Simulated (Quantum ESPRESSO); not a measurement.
## IrRu: Wannier functions with PBEsol

Crystal: IrRu.

```
CELL_PARAMETERS angstrom
2.75769 0.00000 0.00000
0.00000 2.75769 0.00000
0.00000 0.00000 3.89974
ATOMIC_POSITIONS crystal
Ru 0.00000 0.00000 0.00000
Ir 0.50000 0.50000 0.50000
```

The cell was built by a generator and needn't be a form met in nature.

```json
{
 "Program": "Quantum ESPRESSO 7.5",
 "Task": "Wannier functions",
 "Functional": "PBEsol",
 "Potentials or basis": "GBRV 1.5 PBEsol",
 "Cutoff": "612 eV",
 "Density cutoff": "4898 eV",
 "k mesh": "8 × 8 × 6",
 "Occupations": "fermi-dirac, width 0.05 eV",
 "Spin": "no spin polarisation",
 "Iterations": "0",
 "Mixing beta": "0.5",
 "Most SCF iterations": "120",
 "SCF threshold": "4e-10 Ry",
 "k mesh for the Wannier functions": "6 × 6 × 4",
 "Projections": "Ru spd, Ir spd"
}
```

```json
{
 "Pressure": "-24.4 GPa",
 "Band gap on the k mesh": "none (metal or under the smearing width)",
 "Total Wannier spread": "31.81 Å² over 18 functions",
 "RMS miss of the Wannier bands": "0.056 eV"
}
```

Stress tensor (GPa, compression positive):
```
-25.17   0.00   0.00
  0.00 -25.17   0.00
  0.00   0.00 -22.90
```

Levels at the corners of the path, in eV from the Fermi level:
```csv
point,band 12,band 13,band 14,band 15,band 16,band 17,band 18,band 19
Γ,-2.97,-2.89,-0.66,-0.59,1.14,1.65,1.65,2.52
X,-3.58,-3.23,-2.02,-1.36,-1.03,-0.51,2.97,3.34
M,1.07,1.21,1.51,1.65,1.65,1.73,2.49,2.49
Γ,-2.97,-2.89,-0.66,-0.59,1.14,1.65,1.65,2.52
Z,-2.47,-1.67,-1.46,-1.46,-0.93,-0.93,-0.03,0.39
R,-2.98,-2.71,-0.04,0.30,1.07,1.15,1.18,1.25
A,-3.53,-3.53,-1.39,-0.67,1.51,1.73,8.11,8.65
Z,-2.47,-1.67,-1.46,-1.46,-0.93,-0.93,-0.03,0.39
X,-3.58,-3.23,-2.02,-1.36,-1.03,-0.51,2.97,3.34
R,-2.98,-2.71,-0.04,0.30,1.07,1.15,1.18,1.25
M,1.07,1.21,1.51,1.65,1.65,1.73,2.49,2.49
A,-3.53,-3.53,-1.39,-0.67,1.51,1.73,8.11,8.65
```

Wannier functions:
```
function  nearest atom  distance (Å)  spread (Å²)  on-site energy from the reference level (eV)
       1          1 Ru          0.00         2.54                                          8.01
       2          1 Ru          0.00         3.17                                         13.97
       3          1 Ru          0.20         3.20                                         13.89
       4          1 Ru          0.20         3.20                                         13.89
       5          1 Ru          0.00         0.79                                         -1.14
       6          1 Ru          0.01         0.78                                         -1.17
       7          1 Ru          0.01         0.78                                         -1.17
       8          1 Ru          0.00         0.78                                         -1.15
       9          1 Ru          0.00         0.78                                         -1.15
      10          2 Ir          0.00         2.32                                          5.04
      11          2 Ir          0.00         2.96                                         12.73
      12          2 Ir          0.13         3.07                                         13.08
      13          2 Ir          0.13         3.07                                         13.08
      14          2 Ir          0.00         0.88                                         -2.08
      15          2 Ir          0.01         0.87                                         -2.11
      16          2 Ir          0.01         0.87                                         -2.11
      17          2 Ir          0.00         0.86                                         -2.15
      18          2 Ir          0.00         0.87                                         -2.09
```

Parts of the spread (Å²): invariant 17.05, diagonal 0.488, off-diagonal 14.27, total 31.81. Against the direct bands the interpolation misses by 56 meV (root mean square) and 514 meV at most, for states up to 1 eV over the reference level.

Wall time 87 s on 1 thread of AMD EPYC 9R45 96-Core Processor (Zen 5), with other jobs on the host, peak memory 0.16 GiB.

Caveat: spin-orbit coupling is left out, which moves the levels of the heavy elements.
